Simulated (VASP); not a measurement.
Runs of VASP 6.6.1 on TlBr. The structure is cubic, space group Fm-3m (No. 225). Conventional cell: a = 6.776 Å, b = 6.776 Å, c = 6.776 Å, α = 90.00°, β = 90.00°, γ = 90.00°. Around Tl (site symmetry m-3m) lie 6 Br at 3.39 Å. Around Br (site symmetry m-3m) lie 6 Tl at 3.39 Å. The cell comes from a database or a generator and needn't be the stable form of this composition.

```tsv
cell	k mesh	smearing	gap on the mesh (eV)	pressure (GPa)
Fm-3m, 38.89 Å³/atom	8 × 8 × 8	gaussian 0.02 eV	2.31	0.0
Fm-3m, 41.42 Å³/atom	4 × 4 × 4	gaussian 0.05 eV	(a)	-0.9
Fm-3m, 38.89 Å³/atom	4 × 4 × 4	gaussian 0.05 eV	2.31	0.0
Fm-3m, 41.13 Å³/atom	4 × 4 × 4	gaussian 0.05 eV	2.47	-0.8
```

Alike in all rows: task single point; level PBE; potentials or basis VASP PAW PBE potentials, release 64 (Tl_d, Br); no spin polarisation; cutoff (eV) 520.

Problem. Fill in the values left out.

Solution. (a) 2.49.

Caveats: spin-orbit coupling is left out, which as a rule narrows the gap of such compounds by several tenths of an eV.

A k mesh can miss the band edges, and the runs leave out spin-orbit coupling on Br, Tl.

Cost: 4 timed runs behind this (PBE single point; inputs of 2 atoms) needed 5.5 to 14 s of wall time each, on one MPI rank of Intel Xeon 6975P-C (Granite Rapids). Launch command: `mpirun -np 1 vasp_std > vasp.out`. The hosts were shared with other jobs.
